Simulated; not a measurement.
# MoSe2: the band gap up the ladder of functionals

The task here is to estimate one member of a computed series from the others.

Code: an electronic-structure code. PAW datasets, plane waves. These are computed values for a spin-unpolarised cell that may be hypothetical; none is a measurement.

## The structure to begin with

The cell was relaxed beforehand with r2SCAN+rVV10.

In-plane lattice: a = 3.304 Å, b = 3.304 Å, γ = 120.0°; thickness between the outer nuclei 9.87 Å. Around Mo lie 6 Se at 2.53 Å; around Se lie 3 Mo at 2.53 Å.

Coordinates:

```cif
data_structure
_symmetry_space_group_name_H-M 'P 1'
_symmetry_Int_Tables_number 1
_cell_length_a 3.3043
_cell_length_b 3.3043
_cell_length_c 44.2954
_cell_angle_alpha 90.000
_cell_angle_beta 90.000
_cell_angle_gamma 120.000
_cell_volume 418.85
loop_
_atom_site_label
_atom_site_type_symbol
_atom_site_fract_x
_atom_site_fract_y
_atom_site_fract_z
_atom_site_occupancy
Mo1 Mo 0.33333 0.66667 0.24202 1
Se1 Se 0.66667 0.33333 0.27945 1
Se2 Se 0.66667 0.33333 0.20462 1
Mo2 Mo 0.66667 0.33333 0.39010 1
Se3 Se 0.33333 0.66667 0.42750 1
Se4 Se 0.33333 0.66667 0.35267 1
```
Periodic in the plane only; c spans the vacuum.

The first run:

Contents of input.yaml:

```yaml
crystal:
  lattice:
    - [3.3043263688, 0.0, 0.0]
    - [-1.6521631844, 2.8616305778, 0.0]
    - [0.0, 0.0, 44.2954452752]
  atoms:
    - { symbol: Mo, position: [0.3333333333, 0.6666666667, 0.2420160535] }
    - { symbol: Se, position: [0.6666666667, 0.3333333333, 0.2794492948] }
    - { symbol: Se, position: [0.6666666667, 0.3333333333, 0.204620459] }
    - { symbol: Mo, position: [0.6666666667, 0.3333333333, 0.3901031142] }
    - { symbol: Se, position: [0.3333333333, 0.6666666667, 0.4274987087] }
    - { symbol: Se, position: [0.3333333333, 0.6666666667, 0.3526698729] }
  periodic: [true, true, false]
kpoints:
  mp_grid: { grid: [12, 12, 1] }
  band_path:
    path:
      - [0, 0, 0]
      - [0.5, 0, 0]
      - [0.3333333333333, 0.3333333333333, 0]
      - [0, 0, 0]
    npoints: 10
hamiltonian:
  xc: pbe
scf:
  occupations: { method: fermi_dirac, width: 0.02 }
  n_extra_bands: 5
output:
  forces: true
  stress: true
  eigenvalues: true
```

Started as:

```
> dft run input.yaml --threads 4 --pin off --max-ram 5529MiB --backend cpu --events-out ev --progress --plain --runs-dir out
```

Among the steps run: Band structure with PBE; r2SCAN; HSE06; Single point with PBE+SOC; PBE0; LDA; Hartree-Fock.

One table of the session follows, with a row left open; its other results are not shown here.

| level | gap (eV) |
| --- | --- |
| PBE | 1.25 |
| r2SCAN | 1.35 |
| HSE06 | 1.75 |
| PBE+SOC | ? |
| PBE0 | 2.41 |
| LDA | 1.18 |
| Hartree-Fock | 5.32 |

Estimate the missing values for PBE+SOC.

As computed: gap (eV): 1.22. In the column «gap (eV)» it lies between LDA (1.18) and PBE (1.25).

Meshes: PBE 12×12×1, r2SCAN 12×12×1, HSE06 6×6×1, PBE+SOC 12×12×1, PBE0 6×6×1, LDA 12×12×1, Hartree-Fock 6×6×1

LDA gives the least gap, 1.18 eV, and Hartree-Fock the largest, 5.32 eV. PBE reaches 72 % of the HSE06 value, and r2SCAN 77 %. PBE0 lies 0.66 eV above HSE06, which differs from it by screening the long-range exchange. The levels disagree on whether the gap is direct.

Limits of these values: Warnings in the runs' records: stress scf threshold loose, stress exchange threshold loose, xc potential rough in thin density.

Time and hardware: 7 timed runs behind this (inputs of 6 atoms) took 5 s to 2.8 min of wall time each (median 41 s), on 4 threads of Intel Xeon 6975P-C (Granite Rapids). Among them: LDA single point, 5 s; PBE band structure, 5.6 s; r2SCAN single point, 9.7 s; PBE0 single point, 2.1 min; HSE06 single point, 2.1 min. Each time covers all that its run computed. The hosts were shared, so the times are rough. The program was a development build.
